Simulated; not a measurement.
# Two states of CoF$_{2}$

```xyz
6
Lattice="4.8910 0.0000 0.0000 0.0000 4.8910 0.0000 0.0000 0.0000 3.2151" Properties=species:S:1:pos:R:3 pbc="T T T"
Co    0.0000    0.0000    0.0000
Co    2.4455    2.4455    1.6075
F     1.4869    1.4869    0.0000
F     3.4041    3.4041    0.0000
F     3.9323    0.9586    1.6075
F     0.9586    3.9323    1.6075
```

Single point with PBE, with U_eff = 6.31 eV on Co d (all-electron-ortho-atomic projectors). Cutoff 420 eV, PAW datasets, 5×5×7 Γ-centred k mesh, fermi-dirac filling (width 0.1 eV).

State A: Co1 up, Co2 up (collinear spin). State B: Co1 up, Co2 down (collinear spin).

Task: Which state is lower, and how do they differ?

Result: State B is lower by 3.0 meV an atom at zero smearing.

```csv
state,free energy (meV/atom),largest moment in a small sphere (μB),net moment (μB/cell),gap on mesh (eV),pressure (GPa),largest force (eV/Å)
A,3.0,2.69,6.00,4.32,-2.2,0.07
B,0.0,2.68,0.00,4.61,-2.3,0.07
```

Origin: a known structure type with other elements, at an estimated volume, so it need not be a known compound. Caveats: gaps of Fe, Co and Ni magnets come out low on these datasets; an odd or shifted mesh can miss the band edges, so this level's true gap may be smaller.

Time and hardware: of two timed runs behind this (inputs of 6 atoms), the shorter took 53 s of wall time and the longer 75 s, on one thread (processor not recorded). The program was a development build.
